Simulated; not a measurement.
Structure search for GaSb5P

Computed with an electronic-structure code, DFT PBE, scalar-relativistic, plane waves, PAW. All cells share a 420 eV cutoff and Γ-centred k meshes spaced at most about 0.3 Å⁻¹ (about 0.25 or finer for metals, 2π included). No spin polarisation.

Formation energies are uncorrected and refer to the elements' standard structures at the same level. The references include black phosphorus.

Temperature and zero-point effects are left out. Only the structures computed here compete, so a lower one can exist. No dispersion correction is applied, so the spacing and binding between layers, chains or molecules are poorly described (P-3m1 at 29.3 Å³/atom, P-3m1 at 28.1 Å³/atom), and this can change margins and order among such cells. Spin–orbit coupling, which can matter for Sb, is left out. The reference form of P is held partly by dispersion forces, which this level lacks.

Invented guesses were relaxed alike, and ends that match in structure were merged. ΔE counts from the first row. Coordination counts P or Sb atoms around Ga (for each partner element, those within 1.25 times its shortest distance or 1.15 times the sum of covalent radii, where it is the nearest in units of that sum or under 1.3). The ends were matched against large subsets of the Crystallography Open Database and the Materials Project, so a missing match doesn't prove that a structure is unreported.

```json
{"#": "1", "reached from": "a cell proposed by chemical analogy", "type and space group": "P-3m1 (No. 164)", "atoms": "14", "Å³/atom": "29.3", "coordination": "Ga 4", "ΔE (meV/atom)": "0", "gap on mesh (eV)": "0.00", "in databases": "no match"}
{"#": "2", "reached from": "a cell proposed by chemical analogy", "type and space group": "P-3m1 (No. 164)", "atoms": "14", "Å³/atom": "28.1", "coordination": "Ga 4", "ΔE (meV/atom)": "81", "gap on mesh (eV)": "0.00", "in databases": "no match"}
{"#": "3", "reached from": "random cell", "type and space group": "Amm2 (No. 38)", "atoms": "7", "Å³/atom": "27.9", "coordination": "Ga 6", "ΔE (meV/atom)": "232", "gap on mesh (eV)": "0.00", "in databases": "no match"}
```

The lowest: Space group P-3m1 (No. 164), trigonal, a = 4.238 Å, c = 26.345 Å. Ga is surrounded by 4 P at 2.49–2.53 Å and 3 Ga at 3.20 Å; Sb on its first site has 3 Sb at 2.91 Å; Sb on its second site has 3 Sb at 2.91 Å and 3 Sb at 3.49 Å; Sb on its third site has 3 Sb at 2.91 Å and 3 Sb at 3.49 Å; around P lie 4 Ga at 2.49–2.53 Å; 2 more sites not described. Its energy over the elements is −0.01 eV/atom. The formation energy is too near zero to say whether this cell lies below the elements. An observed structure of this formula, if there is one, may be missing.

```yaml
crystal:
  lattice:
    - [4.23845, 0.00000, 0.00000]
    - [-2.11922, 3.67060, 0.00000]
    - [0.00000, 0.00000, 26.34519]
  atoms:
    - { symbol: Ga, position: [0.33333, 0.66667, 0.03909] }
    - { symbol: Ga, position: [0.66667, 0.33333, 0.96091] }
    - { symbol: Sb, position: [0.00000, 0.00000, 0.83819] }
    - { symbol: Sb, position: [0.66667, 0.33333, 0.77818] }
    - { symbol: Sb, position: [0.00000, 0.00000, 0.16181] }
    - { symbol: Sb, position: [0.33333, 0.66667, 0.22182] }
    - { symbol: Sb, position: [0.33333, 0.66667, 0.68350] }
    - { symbol: Sb, position: [0.00000, 0.00000, 0.62361] }
    - { symbol: Sb, position: [0.33333, 0.66667, 0.47002] }
    - { symbol: Sb, position: [0.66667, 0.33333, 0.52998] }
    - { symbol: Sb, position: [0.66667, 0.33333, 0.31650] }
    - { symbol: Sb, position: [0.00000, 0.00000, 0.37639] }
    - { symbol: P, position: [0.66667, 0.33333, 0.05693] }
    - { symbol: P, position: [0.33333, 0.66667, 0.94307] }
```

The second: Space group P-3m1 (No. 164), trigonal, a = 4.265 Å, c = 24.949 Å. Ga has 3 Sb at 2.72 Å, 1 Sb at 2.98 Å and 3 Ga at 3.07 Å; Sb on its first site has 3 Ga at 2.72 Å, 1 Ga at 2.98 Å and 3 P at 3.24 Å; around Sb on its second site lie 3 P at 2.74 Å and 3 Sb at 3.39 Å; P has 3 Sb at 2.74 Å and 3 Sb at 3.24 Å; 3 more sites not described. Counting P or Sb atoms around Ga, the first and the second both have Ga 4. The first and the second both hold Sb–Sb nets. Cells relaxed within their symmetry can be saddle points. Some types were kept out of the candidates beforehand, so the set may lack a known form.
